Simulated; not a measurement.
Put GaN in P4_2/mnm (No. 136): Ga on 4f; N on 4g. The guess for GaN was made by a generator: 4-connected net, two elements alternating.

The calculation used DFT PBE, scalar-relativistic, plane waves, PAW. Cutoff 420 eV, Γ-centred mesh, Gaussian smearing, no spin polarisation.

The zero of energy is the elements' standard structures at the same level (N₂ as a molecule); no fitted shifts are applied.

Q: Predict the relaxed structure.

A:

Space group P4_2/mnm (No. 136). a = 5.535 Å, b = 5.535 Å, c = 3.214 Å, α = 90.00°, β = 90.00°, γ = 90.00°
```
atom  site  symmetry       x       y       z
  Ga    4f      m.2m  0.6794  0.6794  0.0000
   N    4g      m.2m  0.8178  0.8178  0.5000
```

Ga is surrounded by 4 N at 1.94–2.00 Å; around N lie 4 Ga at 1.94–2.00 Å. Another local minimum with the same sites may exist.

Q: Where does its energy lie, and is it a metal?

A: The energy over the elements is −0.396 eV/atom. The gap on the 6×6×8 mesh of the 8-atom cell is 1.74 eV. It lies below the elements, which doesn't yet make it stable against other compounds or structures.

The last run used Gaussian smearing of 0.02 eV. Kohn–Sham gaps at this level usually fall short of measured ones. A later test with randomly moved atoms came back to the same energy, though modes that don't fit the test's cell weren't probed.

Wall time of the runs with 8 atoms in the input, where recorded: PBE single point, 5.3 s; PBE cell relaxation (2 runs), 55 to 61 s each. They ran on one thread of Arm Neoverse V1. Launch command: `dft run input.yaml --threads 1 --pin off --max-ram 2560MiB --backend cpu --events-out ev --progress --plain --runs-dir out`. Each time covers all that its run computed. The hosts were shared with other jobs. The program was a development build.
